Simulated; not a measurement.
Structure: SiSnClCl as a chair-type functionalised monolayer, at its r2SCAN minimum. The sheet's in-plane cell has a = 4.346 Å, b = 4.346 Å (γ = 120.0°), and its outermost atoms lie 5.16 Å apart along the normal. Around Si lie 1 Cl at 2.08 Å and 3 Sn at 2.62 Å; around Sn lie 1 Cl at 2.34 Å and 3 Si at 2.62 Å; around Cl lie 1 Si at 2.08 Å; around Cl lie 1 Sn at 2.34 Å.

```
Si Sn Cl
1.0
     4.34570    0.00000    0.00000
    -2.17285    3.76348    0.00000
     0.00000    0.00000   34.10027
Si Sn Cl
1 1 2
Direct
  0.33333 0.66667 0.30391
  0.66667 0.33333 0.28214
  0.33333 0.66667 0.36495
  0.66667 0.33333 0.21365
```
Two periodic directions, a and b.

4 runs of a plane-wave code on this cell differ in the functional (and in the settings that go with it). Levels are in eV from each run's valence top; v1 is the last filled band, c1 the first empty one.

Run A, mean stress 0.0 N/m (compression positive):
```tsv
point	v5	v3	v1	c1	c2	c3
Γ	-3.42	-2.12	0.00	0.96	2.39	3.64
M	-3.74	-2.42	-0.96	1.73	3.52	4.26
K	-4.08	-2.76	-1.76	3.98	4.12	5.16
```

Run B, mean stress +0.7 N/m (compression positive):
```tsv
point	v5	v3	v1	c1	c2	c3
Γ	-4.95	-3.99	0.00	6.78	8.42	8.73
M	-5.70	-4.27	-1.42	7.39	10.06	10.61
K	-5.99	-4.16	-2.79	10.65	10.82	11.65
```

Run C, mean stress +0.1 N/m (compression positive):
```tsv
point	v5	v3	v1	c1	c2	c3
Γ	-3.74	-2.46	0.00	1.40	2.90	4.18
M	-4.05	-2.75	-1.04	2.18	4.09	4.80
K	-4.39	-2.96	-1.95	4.55	4.71	5.75
```

Run D, mean stress 0.0 N/m (compression positive):
```tsv
point	v5	v3	v1	c1	c2	c3
Γ	-3.81	-2.53	0.00	2.03	3.58	4.86
M	-4.12	-2.82	-1.07	2.83	4.79	5.49
K	-4.47	-3.02	-2.02	5.25	5.42	6.46
```

Problem. Match the runs to r2SCAN, HSE06, PBE0, Hartree-Fock.

Solution. A is r2SCAN, B is Hartree-Fock, C is HSE06, D is PBE0. In order of the gap: r2SCAN 0.96, HSE06 1.40, PBE0 2.03, Hartree-Fock 6.78 eV.

Values at 0 K without nuclear motion; spin polarisation is off, and the phase may be a hypothetical one.

No spin-orbit coupling is included; it can move band edges with weight on the heavy atoms by tenths of an eV.

The stress of a hybrid is loosely converged in these runs.

The meshes of the hybrids are coarse, so their gaps aren't converged to the digits shown.

Cost: 7 timed runs behind this (inputs of 4 atoms) took 11 s to 6.2 min of wall time each (median 36 s), on 4 threads of Arm Neoverse V2. Among them: PBE band structure, 11 s; PBE relaxation, 14 s; r2SCAN single point, 19 s; r2SCAN relaxation, 36 s; PBE0 single point, 2.8 min; HSE06 single point, 2.9 min. Launch command: `dft run input.yaml --threads 4 --pin off --max-ram 5529MiB --backend cpu --events-out ev --progress --plain --runs-dir out`. Each time covers all that its run computed. The hosts were shared, so the times are rough. The program was a development build.
